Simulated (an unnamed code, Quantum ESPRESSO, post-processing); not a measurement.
# Thickness dependence of honeycomb ZnS, part 3 of 7

Wanted: polarisability and band edges of honeycomb ZnS, layer by layer.

Quantum ESPRESSO 7.5; plane-wave DFT, LDA, GBRV ultrasoft pseudopotentials; geometry by the unnamed code with PAW datasets.

So far. Step 3 (SCF with pw.x, 1 layer: no field): The run needed 12 iterations to bring the estimated error under 1e-09 Ry. Step 6 (Potential by pp.x, 1 layer): The slope in the vacuum is 0.100 eV/Å for an applied 0.10 V/Å, as it should be.

**7. Band structure, 1 layer: no field**

A bands run reads the converged density and follows the path given under K_POINTS.

File n1.f0.bands.in:

```
&control
  prefix = 'n1.f0.bands'
  outdir = './out'
  pseudo_dir = './pseudo'
  calculation = 'bands'
  tefield = .true.
  dipfield = .true.
/
&system
  ibrav = 0
  nat = 2
  ntyp = 2
  ecutwfc = 40
  ecutrho = 200
  occupations = 'smearing'
  smearing = 'fd'
  degauss = 0.004
  edir = 3
  emaxpos = 0.97
  eopreg = 0.04
  eamp = 0.0
  nbnd = 17
/
&electrons
  conv_thr = 1e-07
  mixing_beta = 0.4
  electron_maxstep = 120
  mixing_mode = 'local-TF'
/
ATOMIC_SPECIES
  S   32.0600  s_lda_v1.4.uspp.F.UPF
  Zn  65.3800  zn_lda_v1.uspp.F.UPF
CELL_PARAMETERS angstrom
  3.88820623533559 0.00000000000000 -0.00000000000000
  -1.94410311766780 3.36728537495368 0.00000000000000
  -0.00000000000000 0.00000000000000 17.00000000000000
ATOMIC_POSITIONS crystal
  S   0.666666666667 0.333333333333 0.499999844043
  Zn  0.333333333333 0.666666666667 0.500000155957
K_POINTS crystal_b
4
  0.0000000000 0.0000000000 0.0000000000 12
  0.5000000000 0.0000000000 0.0000000000 12
  0.3333333333 0.3333333333 0.0000000000 12
  0.0000000000 0.0000000000 0.0000000000 1
```

Launch:

```
> cp -r out/n1.f0.save out/n1.f0.bands.save
> cp out/n1.f0.xml out/n1.f0.bands.xml
> OMP_NUM_THREADS=1 mpirun -n 2 pw.x -nk 2 -in n1.f0.bands.in > n1.f0.bands.out
```

What it wrote:

```text
[banner, memory and clock lines left out]
Program PWSCF v.7.5 starts

          URL

     Presently no symmetry can be used with electric field

     Atomic positions and unit cell read from directory:
     ./out/n1.f0.bands.save/

     G-vector sticks info

     bravais-lattice index     =            0
     lattice parameter (alat)  =       7.3476  a.u.
     unit-cell volume          =    1502.0166 (a.u.)^3
     number of atoms/cell      =            2
     number of atomic types    =            2
     number of electrons       =        26.00
     number of Kohn-Sham states=           17
     kinetic-energy cutoff     =      40.0000  Ry
     charge density cutoff     =     200.0000  Ry
     Exchange-correlation= SLA  PZ   NOGX NOGC
                           (   1   1   0   0   0   0   0)

     celldm(1)=   7.347645  celldm(2)=   0.000000  celldm(3)=   0.000000
     celldm(4)=   0.000000  celldm(5)=   0.000000  celldm(6)=   0.000000

     crystal axes: (cart. coord. in units of alat)
               a(1) = (   1.000000   0.000000  -0.000000 )
               a(2) = (  -0.500000   0.866025   0.000000 )
               a(3) = (  -0.000000   0.000000   4.372196 )

     reciprocal axes: (cart. coord. in units 2 pi/alat)
               b(1) = (  1.000000  0.577350  0.000000 )
               b(2) = ( -0.000000  1.154701 -0.000000 )
               b(3) = (  0.000000  0.000000  0.228718 )

     PseudoPot. # 1 for S  read from file:
     ./pseudo/s_lda_v1.4.uspp.F.UPF
     Pseudo is Ultrasoft + core correction, Zval =  6.0
     Generated by new atomic code, or converted to UPF format
     Using radial grid of  907 points,  6 beta functions with:
                l(1) =   0
                l(2) =   0
                l(3) =   1
                l(4) =   1
                l(5) =   2
                l(6) =   2
     Q(r) pseudized with  8 coefficients,  rinner =    1.300   1.300   1.300
                                                       1.300   1.300

     PseudoPot. # 2 for Zn read from file:
     ./pseudo/zn_lda_v1.uspp.F.UPF
     Pseudo is Ultrasoft, Zval = 20.0
     Generated by new atomic code, or converted to UPF format
     Using radial grid of  943 points,  6 beta functions with:
                l(1) =   0
                l(2) =   0
                l(3) =   1
                l(4) =   1
                l(5) =   2
                l(6) =   2
     Q(r) pseudized with  8 coefficients,  rinner =    1.100   1.100   1.100
                                                       1.100   1.100

     atomic species   valence    mass     pseudopotential
     S                 6.00    32.06000     S ( 1.00)
     Zn               20.00    65.38000     Zn( 1.00)

     No symmetry found

   Cartesian axes

     site n.     atom                  positions (alat units)
         1        S      tau(   1) = (   0.5000000   0.2886751   2.1860974  )
         2        Zn     tau(   2) = (  -0.0000000   0.5773503   2.1860987  )

     number of k points=    37  Fermi-Dirac smearing, width (Ry)=  0.0040
                       cart. coord. in units 2pi/alat
        k(    1) = (   0.0000000   0.0000000   0.0000000), wk =   0.0540541
        k(    2) = (   0.0416667   0.0240563   0.0000000), wk =   0.0540541
        k(    3) = (   0.0833333   0.0481125   0.0000000), wk =   0.0540541
        k(    4) = (   0.1250000   0.0721688   0.0000000), wk =   0.0540541
        k(    5) = (   0.1666667   0.0962250   0.0000000), wk =   0.0540541
        k(    6) = (   0.2083333   0.1202813   0.0000000), wk =   0.0540541
        k(    7) = (   0.2500000   0.1443376   0.0000000), wk =   0.0540541
        k(    8) = (   0.2916667   0.1683938   0.0000000), wk =   0.0540541
        k(    9) = (   0.3333333   0.1924501   0.0000000), wk =   0.0540541
        k(   10) = (   0.3750000   0.2165064   0.0000000), wk =   0.0540541
        k(   11) = (   0.4166667   0.2405626   0.0000000), wk =   0.0540541
        k(   12) = (   0.4583333   0.2646189   0.0000000), wk =   0.0540541
        k(   13) = (   0.5000000   0.2886751   0.0000000), wk =   0.0540541
        k(   14) = (   0.4861111   0.3127314   0.0000000), wk =   0.0540541
        k(   15) = (   0.4722222   0.3367877   0.0000000), wk =   0.0540541
        k(   16) = (   0.4583333   0.3608439   0.0000000), wk =   0.0540541
        k(   17) = (   0.4444444   0.3849002   0.0000000), wk =   0.0540541
        k(   18) = (   0.4305556   0.4089564   0.0000000), wk =   0.0540541
        k(   19) = (   0.4166667   0.4330127   0.0000000), wk =   0.0540541
        k(   20) = (   0.4027778   0.4570690   0.0000000), wk =   0.0540541
        k(   21) = (   0.3888889   0.4811252   0.0000000), wk =   0.0540541
        k(   22) = (   0.3750000   0.5051815   0.0000000), wk =   0.0540541
        k(   23) = (   0.3611111   0.5292377   0.0000000), wk =   0.0540541
        k(   24) = (   0.3472222   0.5532940   0.0000000), wk =   0.0540541
        k(   25) = (   0.3333333   0.5773503   0.0000000), wk =   0.0540541
        k(   26) = (   0.3055556   0.5292377   0.0000000), wk =   0.0540541
        k(   27) = (   0.2777778   0.4811252   0.0000000), wk =   0.0540541
        k(   28) = (   0.2500000   0.4330127   0.0000000), wk =   0.0540541
        k(   29) = (   0.2222222   0.3849002   0.0000000), wk =   0.0540541
        k(   30) = (   0.1944444   0.3367877   0.0000000), wk =   0.0540541
        k(   31) = (   0.1666667   0.2886751   0.0000000), wk =   0.0540541
        k(   32) = (   0.1388889   0.2405626   0.0000000), wk =   0.0540541
        k(   33) = (   0.1111111   0.1924501   0.0000000), wk =   0.0540541
        k(   34) = (   0.0833333   0.1443376   0.0000000), wk =   0.0540541
        k(   35) = (   0.0555556   0.0962250   0.0000000), wk =   0.0540541
        k(   36) = (   0.0277778   0.0481125   0.0000000), wk =   0.0540541
        k(   37) = (   0.0000000   0.0000000   0.0000000), wk =   0.0540541

     Dense  grid:    71929 G-vectors     FFT dimensions: (  36,  36, 150)

     Smooth grid:    51411 G-vectors     FFT dimensions: (  30,  30, 135)

     The potential is recalculated from file :
     ./out/n1.f0.bands.save/charge-density

     negative rho (up, down):  5.773E-04 0.000E+00

     Adding external electric field

     Computed dipole along edir(3) :
        Dipole                0.0000 Ry au,          0.0000 Debye
        Dipole field          0.0000 Ry au,

        Potential amp.       -0.0000 Ry
        Total length         30.8403 bohr

     Starting wfcs are   17 randomized atomic wfcs

     Band Structure Calculation
     Davidson diagonalization with overlap

     ethr =  3.85E-10,  avg # of iterations = 56.9

     End of band structure calculation

[...]
-9.9093  -9.7903  -5.7146  -4.3307  -4.2150  -1.6880   1.5007   1.6615
     2.2900

          k = 0.0833 0.0481 0.0000 (  6461 PWs)   bands (ev):

  -128.1155 -82.7901 -82.7259 -82.7259 -16.1798 -10.5336 -10.5136  -9.9198
    -9.9102  -9.7884  -5.6613  -4.6952  -4.3061  -1.3631   1.5740   1.6813
     2.3514

          k = 0.1250 0.0722 0.0000 (  6447 PWs)   bands (ev):

  -128.1155 -82.7901 -82.7259 -82.7259 -16.1293 -10.5322 -10.4897  -9.9323
    -9.9116  -9.7856  -5.5746  -5.1623  -4.4454  -0.9770   1.6826   1.6995
     2.4087

          k = 0.1667 0.0962 0.0000 (  6439 PWs)   bands (ev):

  -128.1155 -82.7901 -82.7259 -82.7259 -16.0619 -10.5277 -10.4577  -9.9482
    -9.9135  -9.7820  -5.6664  -5.4579  -4.6182  -0.6171   1.6913   1.7964
     2.4550

          k = 0.2083 0.1203 0.0000 (  6417 PWs)   bands (ev):

  -128.1155 -82.7901 -82.7259 -82.7259 -15.9810 -10.5174 -10.4194  -9.9662
    -9.9156  -9.7781  -6.1743  -5.3161  -4.8090  -0.3408   1.6247   1.8996
     2.6080

          k = 0.2500 0.1443 0.0000 (  6417 PWs)   bands (ev):

  -128.1155 -82.7901 -82.7259 -82.7259 -15.8911 -10.4989 -10.3768  -9.9849
    -9.9179  -9.7743  -6.6663  -5.1553  -5.0036  -0.1763   1.4811   2.0371
     2.8655

          k = 0.2917 0.1684 0.0000 (  6429 PWs)   bands (ev):

  -128.1155 -82.7901 -82.7259 -82.7259 -15.7977 -10.4699 -10.3325 -10.0030
    -9.9202  -9.7710  -7.1278  -5.1898  -4.9839  -0.1131   1.2733   2.2489
     3.1827

          k = 0.3333 0.1925 0.0000 (  6413 PWs)   bands (ev):

  -128.1155 -82.7901 -82.7260 -82.7259 -15.7073 -10.4293 -10.2897 -10.0193
    -9.9223  -9.7686  -7.5452  -5.3572  -4.8123  -0.1150   1.0351   2.5345
     3.5409

          k = 0.3750 0.2165 0.0000 (  6413 PWs)   bands (ev):

  -128.1155 -82.7901 -82.7260 -82.7259 -15.6267 -10.3786 -10.2514 -10.0330
    -9.9241  -9.7677  -7.9038  -5.4971  -4.6535  -0.1458   0.8031   2.8792
     3.9361

          k = 0.4167 0.2406 0.0000 (  6406 PWs)   bands (ev):

  -128.1155 -82.7901 -82.7260 -82.7259 -15.5629 -10.3244 -10.2212 -10.0432
    -9.9256  -9.7684  -8.1856  -5.6025  -4.5229  -0.1808   0.6098   3.2689
     4.3012

          k = 0.4583 0.2646 0.0000 (  6424 PWs)   bands (ev):

  -128.1155 -82.7901 -82.7260 -82.7259 -15.5219 -10.2800 -10.2017 -10.0496
    -9.9264  -9.7702  -8.3692  -5.6679  -4.4361  -0.2062   0.4816   3.6881
     4.5375

          k = 0.5000 0.2887 0.0000 (  6428 PWs)   bands (ev):

  -128.1155 -82.7901 -82.7260 -82.7259 -15.5077 -10.2623 -10.1950 -10.0517
    -9.9267  -9.7711  -8.4336  -5.6901  -4.4055  -0.2154   0.4366   4.0396
     4.2329

          k = 0.4861 0.3127 0.0000 (  6418 PWs)   bands (ev):

  -128.1155 -82.7901 -82.7260 -82.7259 -15.5064 -10.2663 -10.1904 -10.0515
    -9.9272  -9.7684  -8.4311  -5.7183  -4.4028  -0.1745   0.4395   4.0402
     4.2403

          k = 0.4722 0.3368 0.0000 (  6408 PWs)   bands (ev):

  -128.1154 -82.7901 -82.7260 -82.7259 -15.5023 -10.2753 -10.1796 -10.0510
    -9.9285  -9.7604  -8.4236  -5.7996  -4.3947  -0.0551   0.4482   4.0417
     4.2624

          k = 0.4583 0.3608 0.0000 (  6398 PWs)   bands (ev):

  -128.1154 -82.7901 -82.7260 -82.7259 -15.4957 -10.2853 -10.1671 -10.0502
    -9.9306  -9.7470  -8.4110  -5.9257  -4.3816   0.1335   0.4620   4.0434
     4.2994

          k = 0.4444 0.3849 0.0000 (  6408 PWs)   bands (ev):

  -128.1154 -82.7901 -82.7260 -82.7259 -15.4870 -10.2939 -10.1554 -10.0492
    -9.9334  -9.7288  -8.3933  -6.0854  -4.3641   0.3786   0.4801   4.0442
     4.3510

          k = 0.4306 0.4090 0.0000 (  6398 PWs)   bands (ev):

  -128.1154 -82.7901 -82.7260 -82.7259 -15.4765 -10.2999 -10.1459 -10.0480
    -9.9367  -9.7065  -8.3706  -6.2664  -4.3430   0.5012   0.6653   4.0437
     4.2492

          k = 0.4167 0.4330 0.0000 (  6396 PWs)   bands (ev):

  -128.1154 -82.7901 -82.7260 -82.7259 -15.4648 -10.3030 -10.1392 -10.0467
    -9.9402  -9.6811  -8.3434  -6.4571  -4.3193   0.5236   0.9776   4.0429
     4.0625

          k = 0.4028 0.4571 0.0000 (  6382 PWs)   bands (ev):

  -128.1154 -82.7901 -82.7260 -82.7259 -15.4527 -10.3031 -10.1354 -10.0454
    -9.9438  -9.6543  -8.3126  -6.6465  -4.2944   0.5454   1.2973   3.8794
     4.0465

          k = 0.3889 0.4811 0.0000 (  6380 PWs)   bands (ev):

  -128.1154 -82.7901 -82.7260 -82.7259 -15.4408 -10.3004 -10.1341 -10.0443
    -9.9472  -9.6277  -8.2801  -6.8240  -4.2698   0.5646   1.6027   3.7142
     4.0638

          k = 0.3750 0.5052 0.0000 (  6388 PWs)   bands (ev):

  -128.1154 -82.7901 -82.7260 -82.7259 -15.4300 -10.2958 -10.1349 -10.0434
    -9.9501  -9.6035  -8.2492  -6.9786  -4.2471   0.5793   1.8679   3.5773
     4.1091

          k = 0.3611 0.5292 0.0000 (  6388 PWs)   bands (ev):

  -128.1154 -82.7901 -82.7260 -82.7259 -15.4212 -10.2903 -10.1368 -10.0428
    -9.9523  -9.5837  -8.2242  -7.0991  -4.2285   0.5886   2.0664   3.4759
     4.1935

          k = 0.3472 0.5533 0.0000 (  6378 PWs)   bands (ev):

  -128.1154 -82.7901 -82.7260 -82.7259 -15.4153 -10.2856 -10.1387 -10.0425
    -9.9537  -9.5705  -8.2094  -7.1752  -4.2158   0.5927   2.1818   3.4142
     4.3052

          k = 0.3333 0.5774 0.0000 (  6372 PWs)   bands (ev):

  -128.1154 -82.7901 -82.7260 -82.7259 -15.4132 -10.2836 -10.1395 -10.0425
    -9.9541  -9.5657  -8.2055  -7.2007  -4.2111   0.5934   2.2169   3.3938
     4.3717

          k = 0.3056 0.5292 0.0000 (  6384 PWs)   bands (ev):

  -128.1154 -82.7901 -82.7260 -82.7259 -15.4233 -10.2939 -10.1364 -10.0423
    -9.9525  -9.5857  -8.2020  -7.1114  -4.2331   0.5988   2.1161   3.4702
     4.0790

          k = 0.2778 0.4811 0.0000 (  6389 PWs)   bands (ev):

  -128.1154 -82.7901 -82.7260 -82.7259 -15.4564 -10.3239 -10.1351 -10.0408
    -9.9482  -9.6374  -8.1400  -6.8901  -4.3050   0.6380   1.8931   3.5849
     3.6741

          k = 0.2500 0.4330 0.0000 (  6425 PWs)   bands (ev):

  -128.1155 -82.7901 -82.7260 -82.7259 -15.5144 -10.3661 -10.1524 -10.0363
    -9.9424  -9.6944  -7.9802  -6.5917  -4.4283   0.7364   1.6129   3.1147
     3.9332

          k = 0.2222 0.3849 0.0000 (  6417 PWs)   bands (ev):

  -128.1155 -82.7901 -82.7260 -82.7259 -15.5953 -10.4121 -10.1950 -10.0277
    -9.9361  -9.7345  -7.7217  -6.2480  -4.5943   0.8992   1.2944   2.7213
     3.5806

          k = 0.1944 0.3368 0.0000 (  6433 PWs)   bands (ev):

  -128.1155 -82.7901 -82.7259 -82.7259 -15.6937 -10.4545 -10.2542 -10.0148
    -9.9300  -9.7559  -7.3750  -5.8808  -4.7881   0.9403   1.1114   2.4262
     3.1404

          k = 0.1667 0.2887 0.0000 (  6429 PWs)   bands (ev):

  -128.1155 -82.7901 -82.7259 -82.7259 -15.8020 -10.4882 -10.3179  -9.9981
    -9.9244  -9.7670  -6.9522  -5.5089  -4.9926   0.5532   1.3404   2.2278
     2.7671

          k = 0.1389 0.2406 0.0000 (  6433 PWs)   bands (ev):

  -128.1155 -82.7901 -82.7259 -82.7259 -15.9112 -10.5116 -10.3783  -9.9787
    -9.9196  -9.7740  -6.4662  -5.1918  -5.1516   0.1376   1.5399   2.0903
     2.4933

          k = 0.1111 0.1925 0.0000 (  6433 PWs)   bands (ev):

  -128.1155 -82.7901 -82.7259 -82.7259 -16.0130 -10.5252 -10.4313  -9.9583
    -9.9157  -9.7793  -5.9326  -5.3725  -4.8280  -0.3043   1.6638   1.9358
     2.3836

          k = 0.0833 0.1443 0.0000 (  6447 PWs)   bands (ev):

  -128.1155 -82.7901 -82.7259 -82.7259 -16.0999 -10.5316 -10.4747  -9.9391
    -9.9128  -9.7840  -5.5239  -5.3735  -4.5565  -0.7704   1.7017   1.7573
     2.4127

          k = 0.0556 0.0962 0.0000 (  6453 PWs)   bands (ev):

  -128.1155 -82.7901 -82.7259 -82.7259 -16.1661 -10.5336 -10.5069  -9.9232
    -9.9107  -9.7876  -5.6379  -4.8273  -4.3523  -1.2414   1.6068   1.6880
     2.3786

          k = 0.0278 0.0481 0.0000 (  6449 PWs)   bands (ev):

  -128.1155 -82.7901 -82.7259 -82.7259 -16.2075 -10.5336 -10.5267  -9.9127
    -9.9094  -9.7901  -5.7086  -4.3757  -4.2259  -1.6465   1.5091   1.6640
     2.2974

          k = 0.0000 0.0000 0.0000 (  6467 PWs)   bands (ev):

  -128.1155 -82.7901 -82.7259 -82.7259 -16.2216 -10.5334 -10.5334  -9.9090
    -9.9090  -9.7909  -5.7326  -4.1832  -4.1832  -1.8236   1.4752   1.6536
     2.2674

     XML data file, pseudopotentials, collected wavefunctions

```

This step gave:

| Property | Result |
| --- | --- |
| dipole along the normal | 0 e·Å |
| valence top, on the run's zero | -4.183 eV |
| conduction bottom, on the run's zero | -1.824 eV |
| gap by band count | 2.360 eV |

Band numbers count within the set of bands kept for display. The electronic bands at the labelled points (eV, zero at the highest filled level of the SCF mesh; v1 is the highest filled band, c1 the lowest empty one):

```
  point     v4     v3     v2     v1    c1    c2    c3    c4
      Γ  -5.61  -1.55   0.00   0.00  2.36  5.66  5.84  6.45
halfway  -5.59  -2.48  -0.97  -0.82  4.01  5.66  6.22  7.05
      M  -5.59  -4.25  -1.51  -0.22  3.97  4.62  8.22  8.42
halfway  -5.50  -4.16  -2.27  -0.14  4.71  5.16  8.23  8.25
      K  -5.38  -4.02  -3.02  -0.03  4.78  6.40  7.58  8.55
halfway  -5.58  -2.77  -1.33  -0.81  4.74  5.52  6.41  6.95
      Γ  -5.61  -1.55   0.00   0.00  2.36  5.66  5.84  6.45
```

Along this path the valence top lies at Γ and the conduction bottom at Γ. The valence levels at Γ and K lie only 0.03 eV apart, so strain, functional or spin-orbit coupling can change their order.

**8. Polarisability from the dipole between 0 and 0.1 V/A, 1 layer**

Numbers from this step:

| Item | Value |
| --- | --- |
| change of slope in the vacuum | 0.10000 eV/Å |
| polarisability a cell | 2.671 Å³ |
| sheet polarisability 4πα/A | 2.564 Å |

Table of change of the potential energy, second field less first by z:

```
z (Å)  change of the potential energy, second field less first (eV)
    0                                                        -0.360
    1                                                        -0.621
    2                                                        -0.521
    3                                                        -0.421
    4                                                        -0.321
    5                                                        -0.221
    6                                                        -0.124
    7                                                       -0.0397
    8                                                      -0.00415
    9                                                       0.00416
   10                                                        0.0403
   11                                                         0.125
   12                                                         0.223
   13                                                         0.322
   14                                                         0.422
   15                                                         0.522
   16                                                         0.622
```

(Part 3 of 7 ends here.)

[Logs are printed without paths, hosts, clocks, repeated set-up lines and the standing remarks that a program may print on its own settings, such as how far it seeks lower states.]

[Hosts, paths, dates, database ids (printed as entryN), source tags and the programs' standing remarks are cut or masked in the printed files.]

[Maps of the electrostatic potential energy from the unnamed code leave out the sawtooth potential of an applied field or a dipole correction, so their vacuum need not be flat; planar profiles and work functions include it.]
